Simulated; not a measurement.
# YbSn3 (AuCu3 type): zero-pressure volume and bulk modulus with r²SCAN + rVV10

An exercise on one series of results from a longer session: the logs are not shown, and one member is left open.

Computed with an electronic-structure code (DFT r²SCAN + rVV10, scalar-relativistic, plane waves, PAW, unless a step's input says otherwise).

### The system as given

Symmetry: Pm-3m, No. 221, cubic system. Conventional cell: a = 4.683 Å, b = 4.683 Å, c = 4.683 Å, α = 90.00°, β = 90.00°, γ = 90.00°. Around Yb (site symmetry m-3m) lie 12 Sn at 3.31 Å. Around Sn (site symmetry 4/mmm) lie 4 Yb at 3.31 Å and 8 Sn at 3.31 Å.

Coordinates:

```cif
data_structure
_symmetry_space_group_name_H-M 'Pm-3m'
_symmetry_Int_Tables_number 221
_cell_length_a 4.6830
_cell_length_b 4.6830
_cell_length_c 4.6830
_cell_angle_alpha 90.000
_cell_angle_beta 90.000
_cell_angle_gamma 90.000
_cell_volume 102.70
loop_
_atom_site_label
_atom_site_type_symbol
_atom_site_symmetry_multiplicity
_atom_site_Wyckoff_symbol
_atom_site_fract_x
_atom_site_fract_y
_atom_site_fract_z
_atom_site_occupancy
Yb1 Yb 1 a 0.00000 0.00000 0.00000 1
Sn1 Sn 3 c 0.00000 0.50000 0.50000 1
```

An earlier run on this cell at PBE gave 1.45 GPa at 25.675 Å³/atom (6×6×6 mesh), no gap.

Set-up of the first run:

input.yaml

```yaml
crystal:
  lattice:
    - [4.6829987842, 0.0, 0.0]
    - [0.0, 4.6829987842, 0.0]
    - [0.0, 0.0, 4.6829987842]
  atoms:
    - { symbol: Yb, position: [0.0, 0.0, 0.0] }
    - { symbol: Sn, position: [0.0, 0.5, 0.5] }
    - { symbol: Sn, position: [0.5, 0.5, 0.0] }
    - { symbol: Sn, position: [0.5, 0.0, 0.5] }
basis:
  ecutwfc: 500
  ecutrho_ratio: 4
kpoints:
  mp_grid: { grid: [6, 6, 6] }
hamiltonian:
  xc: r2scan
  dispersion: rvv10
scf:
  occupations: { method: gaussian, width: 0.05 }
output:
  forces: true
  stress: true
  eigenvalues: true
```

Started as:

```bash
$ dft run input.yaml --threads 4 --pin off --max-ram 6144MiB --backend cpu --events-out ev --progress --plain --runs-dir out
```

Among the steps run: At the given cell; Stepping to 25.468 Å³/atom; Stepping to 25.141 Å³/atom; Volume × 0.98 of the new zero; Volume × 1.02 of the new zero; Volume × 0.96 of the new zero; Volume × 1.04 of the new zero.

One of the session's tables, all rows but one given; the rest of the session is left out.

It belongs to the step «Energy and pressure against volume». 

```
volume (Å³/atom)  energy (meV/atom)  pressure (GPa)
          24.136               8.23            2.69
          24.638                  ?               ?
          25.141               0.00            0.00
          25.644               1.85           -1.15
          26.147               7.15           -2.15
```

Estimate the missing values for volume (Å³/atom) = 24.638.

Worked estimate for «energy (meV/atom)». A straight line through the neighbours (24.136, 8.23) and (25.141, 0.00) gives 8.23 + (0.00 − 8.23) × (24.638 − 24.136) / (25.141 − 24.136) = 4.12; a parabola fitted to 3 rows on both sides gives 2.13.

**Answer.** energy (meV/atom): 1.99; pressure (GPa): 1.28. In «energy (meV/atom)» the line misses by +2.13 and the parabola by +0.14.

Time and hardware: 8 of the runs behind this (inputs of 4 atoms) took 1.6 to 5.7 s of wall time each (median 5.3 s), on 4 threads of Arm Neoverse V2. Among them: PBE single point, 1.6 s. The hosts were shared, so the times are rough. The program was a development build.
